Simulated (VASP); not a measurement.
# BaO (P6_3/mmc) in VASP: a series of runs

The runs below take BaO through single point, relaxation of cell and atoms, with PBE.

All numbers are computed with VASP 6.6.1; they aren't measurements. Logs are shortened: lines on timing, memory, paths and dates and some standing lists are left out, and cuts for length are marked.

## 1. Starting point

It takes space group P6_3/mmc (No. 194, hexagonal). The conventional cell has a = 4.550 Å, b = 4.550 Å, c = 5.621 Å, α = 90.00°, β = 90.00°, γ = 120.00°. Ba (site symmetry -6m2) is surrounded by 5 O at 2.63 to 2.81 Å. O (site symmetry -6m2) has 5 Ba at 2.63 to 2.81 Å as nearest neighbours.

The cell was built by a generator and needn't be a form met in nature.

## 2. Single point, PBE

The input, INCAR:

```
SYSTEM = BaO
ALGO = Normal
EDIFF = 1E-6
ENCUT = 520
GGA = PE
ISIF = 2
ISMEAR = -1
LASPH = .True.
LCHARG = .False.
LREAL = .False.
LWAVE = .False.
NBANDS = 24
NELM = 100
PREC = Accurate
SIGMA = 0.02
```

The input, KPOINTS:

```
k-points
0
Gamma
  6 6 4
  0 0 0
```

The input, POSCAR:

```
BaO
1.0
    4.5498965876      0.0000000000      0.0000000000
   -2.2749482938      3.9403260294      0.0000000000
    0.0000000000      0.0000000000      5.6213602159
Ba O
2 2
Direct
    0.3333333333      0.6666666667      0.2500000000
    0.6666666667      0.3333333333      0.7500000000
    0.6666666667      0.3333333333      0.2500000000
    0.3333333333      0.6666666667      0.7500000000
```

Potentials or basis: VASP PAW PBE potentials, release 64 (Ba_sv, O).

The run is started by

```
$ cat potpaw_PBE.64/Ba_sv/POTCAR potpaw_PBE.64/O/POTCAR > POTCAR
$ mpirun -np 1 vasp_std > vasp.out
```

OUTCAR:

```text
SYSTEM = BaO
   EDIFF = 1E-6
   ENCUT = 520
   GGA = PE
   ISIF = 2
   ISMEAR = -1
   LASPH = .True.
   LREAL = .False.
   NELM = 100
   PREC = Accurate

 ion  position               nearest neighbor table
   1  0.333  0.667  0.250-   3 2.63   3 2.63   3 2.63   4 2.81   4 2.81   2 3.85   2 3.85   2 3.85
                             2 3.85   2 3.85   2 3.85
   2  0.667  0.333  0.750-   4 2.63   4 2.63   4 2.63   3 2.81   3 2.81   1 3.85   1 3.85   1 3.85
                             1 3.85   1 3.85   1 3.85
   3  0.667  0.333  0.250-   1 2.63   1 2.63   1 2.63   2 2.81   2 2.81
   4  0.333  0.667  0.750-   2 2.63   2 2.63   2 2.63   1 2.81   1 2.81

  LATTYP: Found a hexagonal cell.
 ALAT       =     4.5498965876
 C/A-ratio  =     1.2354918640

  Lattice vectors:

 A1 = (   4.5498965876,   0.0000000000,   0.0000000000)
 A2 = (  -2.2749482938,   3.9403260294,   0.0000000000)
 A3 = (   0.0000000000,   0.0000000000,   5.6213602159)

Analysis of symmetry for initial positions (statically):
=====================================================================
 Subroutine PRICEL returns:
 Original cell was already a primitive cell.

 Routine SETGRP: Setting up the symmetry group for a
 hexagonal supercell.

 Subroutine GETGRP returns: Found 24 space group operations
 (whereof 12 operations were pure point group operations)
 out of a pool of 24 trial point group operations.

The static configuration has the point symmetry D_3d.
 The point group associated with its full space group is D_6h.

Analysis of symmetry for dynamics (positions and initial velocities):
=====================================================================
 Subroutine PRICEL returns:
 Original cell was already a primitive cell.

 Routine SETGRP: Setting up the symmetry group for a
 hexagonal supercell.

 Subroutine GETGRP returns: Found 24 space group operations
 (whereof 12 operations were pure point group operations)
 out of a pool of 24 trial point group operations.

The dynamic configuration has the point symmetry D_3d.
 The point group associated with its full space group is D_6h.

 Subroutine INISYM returns: Found 24 space group operations
 (whereof 12 operations are pure point group operations),
 and found     1 'primitive' translations

----------------------------------------------------------------------------------------

                                     Primitive cell

  volume of cell :     100.7802

  direct lattice vectors                    reciprocal lattice vectors
     4.549896588  0.000000000  0.000000000     0.219785215  0.126893053  0.000000000
    -2.274948294  3.940326029  0.000000000     0.000000000  0.253786106  0.000000000
     0.000000000  0.000000000  5.621360216     0.000000000  0.000000000  0.177892887

  length of vectors
     4.549896588  4.549896588  5.621360216     0.253786106  0.253786106  0.177892887

  position of ions in fractional coordinates (direct lattice)
     0.333333333  0.666666667  0.250000000
     0.666666667  0.333333333  0.750000000
     0.666666667  0.333333333  0.250000000
     0.333333333  0.666666667  0.750000000

  ion indices of the primitive-cell ions
   primitive index   ion index
                 1           1
                 2           2
                 3           3
                 4           4

----------------------------------------------------------------------------------------

 KPOINTS: k-points

Automatic generation of k-mesh.
 Grid dimensions read from file:
 generate k-points for:    6    6    4

 Generating k-lattice:

  Cartesian coordinates                     Fractional coordinates (reciprocal lattice)
     0.036630869  0.021148842  0.000000000     0.166666667  0.000000000  0.000000000
     0.000000000  0.042297684  0.000000000     0.000000000  0.166666667  0.000000000
     0.000000000  0.000000000  0.044473222     0.000000000  0.000000000  0.250000000

  Length of vectors
     0.042297684  0.042297684  0.044473222

  Shift w.r.t. Gamma in fractional coordinates (k-lattice)
     0.000000000  0.000000000  0.000000000

 Subroutine IBZKPT returns following result:
 ===========================================

 Found     21 irreducible k-points:

 Following reciprocal coordinates:
            Coordinates               Weight
  0.000000  0.000000  0.000000      1.000000
  0.166667 -0.000000  0.000000      6.000000
  0.333333  0.000000  0.000000      6.000000
  0.500000  0.000000  0.000000      3.000000
  0.166667  0.166667  0.000000      6.000000
  0.333333  0.166667  0.000000     12.000000
[... 13 lines left out ...]
  0.333333  0.166667  0.500000     12.000000
  0.333333  0.333333  0.500000      2.000000
   k-points           NKPTS =     21   k-points in BZ     NKDIM =     21   number of bands    NBANDS=     24
   number of dos      NEDOS =    301   number of ions     NIONS =      4
   total plane-waves  NPLWV =  54432
   dimension x,y,z NGX =    36 NGY =   36 NGZ =   42
   dimension x,y,z NGXF=    72 NGYF=   72 NGZF=   84
   ions per type =               2   2
   NGX,Y,Z   is equivalent  to a cutoff of  13.15, 13.15, 12.42 a.u.
   NGXF,Y,Z  is equivalent  to a cutoff of  26.31, 26.31, 24.84 a.u.
 SYSTEM =  BaO
   PREC   = accura    normal or accurate (medium, high low for compatibility)
   ISTART =      0    job   : 0-new  1-cont  2-samecut
   ICHARG =      2    charge: 1-file 2-atom 10-const
   ISPIN  =      1    spin polarized calculation?
   LNONCOLLINEAR =      F non collinear calculations
   LSORBIT =      F    spin-orbit coupling
   LASPH  =      T    aspherical Exc in radial PAW
   ENCUT  =  520.0 eV  38.22 Ry    6.18 a.u.   8.46  8.46 10.45*2*pi/ulx,y,z
   NELM   =    100;   NELMIN=  2; NELMDL= -5     # of ELM steps
   EDIFF  = 0.1E-05   stopping-criterion for ELM
   LREAL  =      F    real-space projection
   EDIFFG = 0.1E-04   stopping-criterion for IOM
   NSW    =      0    number of steps for IOM
   IBRION =     -1    ionic relax: 0-MD 1-quasi-New 2-CG
   NFREE  =      0    steps in history (QN), initial steepest desc. (CG)
   ISIF   =      2    stress and relaxation
   ISYM   =      2    0-nonsym 1-usesym 2-fastsym
   POTIM  = 0.5000    time-step for ionic-motion
   TEBEG  =    0.0;   TEEND  =   0.0 temperature during run
   PSTRESS=    0.0 pullay stress
   NELECT =      32.0000    total number of electrons
   NUPDOWN=      -1.0000    fix difference up-down
   EMIN   =  10.00;   EMAX   =-10.00  energy-range for DOS
   EFERMI =   0.00;   METHOD = LEGACY
   ISMEAR =    -1;   SIGMA  =   0.02  broadening in eV -4-tet -1-fermi 0-gaus
   EFERMI_NEDOS =   21; number of points for ismear=-14 and -15
   IALGO  =     38    algorithm
   IMIX   =      4    mixing-type and parameters
     AMIX     =   0.40;   BMIX     =  1.00
     AMIX_MAG =   1.60;   BMIX_MAG =  1.00
  volume/ion in A,a.u.               =      25.20       170.02
  Fermi-wavevector in a.u.,A,eV,Ry     =   1.116863  2.110564 16.971667  1.247382
  Thomas-Fermi vector in A             =   2.253480
   LORBIT       =      0    0 simple, 1 ext, 2 COOP (PROOUT), +10 PAW based schemes
   GGA     = PE    functional components
   LHFCALC =     F    Hartree Fock is set to
   AEXX    =    0.0000 exact exchange contribution
   IVDW    =     0    specifies the selected vdW correction
   LEPSILON=     F    determine dielectric tensor
   LRPA    =     F    only Hartree local field effects (RPA)
 non-spin polarized calculation
  energy-cutoff  :      520.00
  volume of cell :      100.78
 maximum number of plane-waves:      2751
 NGX is ok and might be reduce to    36
   NGX = 17   NGY = 17   NGZ = 21

 number of electron      32.0000000 magnetization

 Free energy of the ion-electron system (eV)
  ---------------------------------------------------
  ext. energy  EPLUGINS =         0.00000000
  ---------------------------------------------------
  free energy    TOTEN  =       -23.56728718 eV

  energy without entropy =      -23.56728718  energy(sigma->0) =      -23.56728718

 E-fermi :   1.4871     XC(G=0):  -8.6046

 val. band max:        1.0379220849   @ k =   0.3333   0.3333   0.0000
 cond. band min:       3.3194188745   @ k =   0.0000   0.0000   0.0000
 fundamental gap:      2.2814967896
 Fermi energy:         1.4871150738

 k-point     1 :       0.0000    0.0000    0.0000
  band No.  band energies     occupation
      1     -24.7837      2.00000
      2     -24.4844      2.00000
      3     -14.1392      2.00000
      4     -13.9650      2.00000
      5     -10.7199      2.00000
      6     -10.0487      2.00000
[... 16 lines left out ...]
     23       8.3168      0.00000
     24       8.4191      0.00000

 k-point     2 :       0.1667   -0.0000    0.0000
  band No.  band energies     occupation
      1     -24.7552      2.00000
      2     -24.4904      2.00000
      3     -14.2510      2.00000
      4     -14.0905      2.00000
      5     -10.6382      2.00000
      6     -10.1125      2.00000
[... 16 lines left out ...]
     23       8.0973      0.00000
     24       8.3377      0.00000

 k-point     3 :       0.3333    0.0000    0.0000
  band No.  band energies     occupation
      1     -24.6873      2.00000
      2     -24.5130      2.00000
      3     -14.4471      2.00000
      4     -14.3319      2.00000
      5     -10.4262      2.00000
      6     -10.2256      2.00000
[... 16 lines left out ...]
     23       8.0095      0.00000
     24       8.0926      0.00000
[... 433 lines left out ...]
 k-point    20 :       0.3333    0.1667    0.5000
  band No.  band energies     occupation
      1     -24.5845      2.00000
      2     -24.5845      2.00000
      3     -14.6504      2.00000
      4     -14.6504      2.00000
      5     -10.0622      2.00000
      6     -10.0622      2.00000
[... 16 lines left out ...]
     23       8.7717      0.00000
     24       8.7717      0.00000

 k-point    21 :       0.3333    0.3333    0.5000
  band No.  band energies     occupation
      1     -24.5783      2.00000
      2     -24.5783      2.00000
      3     -14.6965      2.00000
      4     -14.6965      2.00000
      5     -10.1530      2.00000
      6     -10.1530      2.00000
[... 16 lines left out ...]
     23       8.8645      0.00000
     24       8.8645      0.00000

------------------------ aborting loop because EDIFF is reached ----------------------------------------

  FORCE on cell =-STRESS in cart. coord.  units (eV):
  Direction    XX          YY          ZZ          XY          YZ          ZX
  --------------------------------------------------------------------------------------
  -------------------------------------------------------------------------------------
  Total        0.9360092      0.9360092      0.7585771     -0.0000000      0.0000000      0.0000000
  in kB       14.8804337     14.8804337     12.0596648     -0.0000000      0.0000000      0.0000000
  external PRESSURE =      13.9401774 kB  Pullay stress =       0.0000000 kB

 VOLUME and BASIS-vectors are now :
 -----------------------------------------------------------------------------
  energy-cutoff  :      520.00
  volume of cell :      100.78
      direct lattice vectors                 reciprocal lattice vectors
     4.549896588  0.000000000  0.000000000     0.219785215  0.126893053  0.000000000
    -2.274948294  3.940326029  0.000000000     0.000000000  0.253786106  0.000000000
     0.000000000  0.000000000  5.621360216     0.000000000  0.000000000  0.177892887

 POSITION                                       TOTAL-FORCE (eV/Angst)
 -----------------------------------------------------------------------------------
     -0.00000      2.62688      1.40534         0.000000      0.000000     -0.000000
      2.27495      1.31344      4.21602        -0.000000     -0.000000     -0.000000
      2.27495      1.31344      1.40534        -0.000000      0.000000      0.000000
     -0.00000      2.62688      4.21602        -0.000000     -0.000000      0.000000
 -----------------------------------------------------------------------------------
    total drift:                               -0.000000     -0.000000     -0.000000

  FREE ENERGIE OF THE ION-ELECTRON SYSTEM (eV)
  ---------------------------------------------------
  free  energy   TOTEN  =       -23.5672871750 eV

  energy  without entropy=      -23.5672871750  energy(sigma->0) =      -23.56728718
```

It took 38 s on 1 thread of Intel Xeon Platinum 8488C (Sapphire Rapids), shared host; peak memory 0.23 GiB.

Results:

```
Free energy            : -23.5673 eV
Pressure               : 1.4 GPa
Band gap on the k mesh : 2.28 eV, indirect (least direct gap 2.31 eV)
```

Stress tensor (GPa, compression positive):
```
1.49 0.00 0.00
0.00 1.49 0.00
0.00 0.00 1.21
```

Levels at points of the mesh, in eV from the valence-band top:
| k point | band 13 | band 14 | band 15 | band 16 | band 17 | band 18 | band 19 | band 20 |
| --- | --- | --- | --- | --- | --- | --- | --- | --- |
| (0.00, 0.00, 0.00) | -1.02 | -1.02 | -0.39 | -0.03 | 2.28 | 4.71 | 4.71 | 5.53 |
| (0.50, 0.00, 0.00) | -0.52 | -0.48 | -0.32 | -0.26 | 3.46 | 3.56 | 3.70 | 5.72 |
| (0.00, 0.00, 0.50) | -1.32 | -1.32 | -1.25 | -1.25 | 3.69 | 3.69 | 6.23 | 6.23 |
| (0.50, 0.00, 0.50) | -1.05 | -1.05 | -0.46 | -0.46 | 3.90 | 3.90 | 5.91 | 5.91 |

Caveat: spin-orbit coupling is left out, which moves the levels of the heavy elements.

(Part 1 of 2 ends here.)
